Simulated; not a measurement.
LaSb in the zincblende structure, relaxed with r2SCAN in a plane-wave code: the symmetry is F-43m (No. 216, cubic); conventional cell a = 7.274 Å, 48.11 Å³ an atom. La is surrounded by 4 Sb at 3.15 Å; Sb is surrounded by 4 La at 3.15 Å. The primitive cell holds 2 atoms in 96.22 Å³. Note: simulated data, non-magnetic, for a generated structure that need not be the stable one.

Computed values: PBE gives a gap of 1.31 eV and PBE0 (25 % exact exchange) 2.48 eV; one over PBE's mean ε∞ is 0.120. HSE06+SOC (4×4×4) gives a least gap of 1.73 eV, with the direct gap within 0.05 eV of it. r2SCAN's ε∞ is 7.53. On the PBEsol cell (Ω = 92.60 Å³ for two atoms) PBEsol gives ω_TO = 138.6 cm⁻¹, Z* = ±3.042 and ε∞ = 8.675.

(1) What is the density?

(2) Taking the gap as linear in the share of unscreened exchange, estimate the gap of the hybrid whose share is 1/ε∞.

(3) At what wavelength does absorption set in by HSE06+SOC, excitons left aside?

(4) What refractive index and reflectivity at normal incidence follow, below the gap and above the phonons?

(5) Work out the longitudinal frequency.

(6) What static dielectric constant follows from Lyddane-Sachs-Teller, and how strong is the polar coupling 1/ε∞ − 1/ε⁰?

Results:

(1) The cell holds 1 La, 1 Sb: M = 1×138.905 + 1×121.760 = 260.67 u in V = 96.22 Å³. ρ = 1.66054 × M/V = 1.66054 × 260.67/96.22 = 4.499 g/cm³, for the static r2SCAN lattice.

(2) The slope is (2.48 − 1.31)/0.25 = 4.68 eV per unit share, so E_g ≈ 1.31 + 4.68 × 0.120 = 1.87 eV. The run with that share gives 1.85 eV (4×4×4 mesh), -0.02 eV from the straight line.

(3) λ = 1239.84 eV nm/E: 717 nm for the least gap.

(4) n = √7.53 = 2.744; R = ((n − 1)/(n + 1))² = (1.744/3.744)² = 21.7 % a face.

(5) ω_LO² − ω_TO² = 4π Z*² e²/(ε∞ μ Ω), with μ = 138.91×121.76/260.67 = 64.885 u and e² = 14.400 eV Å; √(eV/(u Å²)) is 521.47 cm⁻¹. That gives 8.74e+03 cm⁻², so ω_LO = √(138.6² + 8.74e+03) = 167.2 cm⁻¹; the program prints 167.2.

(6) ε⁰ = ε∞ (ω_LO/ω_TO)² = 8.675 × (167.2/138.6)² = 12.62 (the run: 12.62). 1/ε∞ − 1/ε⁰ = 0.1153 − 0.0792 = 0.0360, the factor that enters the Fröhlich constant.

Only the levels marked +SOC include spin-orbit coupling.

The meshes of the hybrids are coarse, so their gaps aren't converged to the digits shown.

Timing: 11 timed runs behind this took 1.8 s to 4.7 min of wall time each (median 31 s), on 2 threads (processor not recorded). Of these: PBE band structure (2 atoms), 3.2 s; PBEsol relaxation (2 atoms), 5.6 s; r2SCAN relaxation (2 atoms), 8.5 s; PBE relaxation (2 atoms), 9.1 s; PBEsol phonon run, 36 s; PBE0 single point (2 atoms), 47 s. The times give a sense of scale, and aren't a controlled comparison. The program was a development build.
